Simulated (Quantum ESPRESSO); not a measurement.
Crystal: GaAs.

```
CELL_PARAMETERS angstrom
0.00000 2.69589 2.69589
2.69589 0.00000 2.69589
2.69589 2.69589 0.00000
ATOMIC_POSITIONS crystal
Ga 0.00000 0.00000 0.00000
As 0.50000 0.50000 0.50000
```

The cell was built by a generator and needn't be a form met in nature.

* Program: Quantum ESPRESSO 7.5
* Task: single point
* Functional: PBE
* Potentials or basis: SSSP 1.3 efficiency PBE
* Cutoff: 952 eV
* Density cutoff: 7619 eV
* k mesh: 9 × 9 × 9
* Occupations: fermi-dirac, width 0.05 eV
* Spin: no spin polarisation

On this cell: pressure 0.0 GPa; largest force zero by symmetry; band gap on the k mesh none (metal or under the smearing width).

The same run follows on a disturbed copy (atoms moved at random, drawn with an rms of 0.05 Å):

```
Ga As
1.0
     0.00000    2.69589    2.69589
     2.69589    0.00000    2.69589
     2.69589    2.69589    0.00000
Ga As
1 1
Direct
  0.98561 0.01060 0.99575
  0.48661 0.49743 0.50321
```

Problem. What changes?

Solution. The energy (extrapolated to zero smearing) moves by +0.7 meV/atom; pressure 0.1 GPa; largest force 0.068 eV/Å; band gap on the k mesh none (metal or under the smearing width).

Forces on the atoms (eV/Å):
```
Ga  -0.024  0.036 -0.053
As   0.024 -0.036  0.053
```

Stress tensor (GPa, compression positive):
```
 0.02  0.00 -0.01
 0.00  0.05  0.01
-0.01  0.01  0.12
```

Time and hardware: of two timed runs behind this (PBE single point; inputs of 2 atoms), the shorter took 45 s of wall time and the longer 6.9 min, on one thread of Arm Neoverse V1. Launch command of the longer: `OMP_NUM_THREADS=1 pw.x -in pw.in > pw.out`. The hosts were shared with other jobs, which can slow a run.
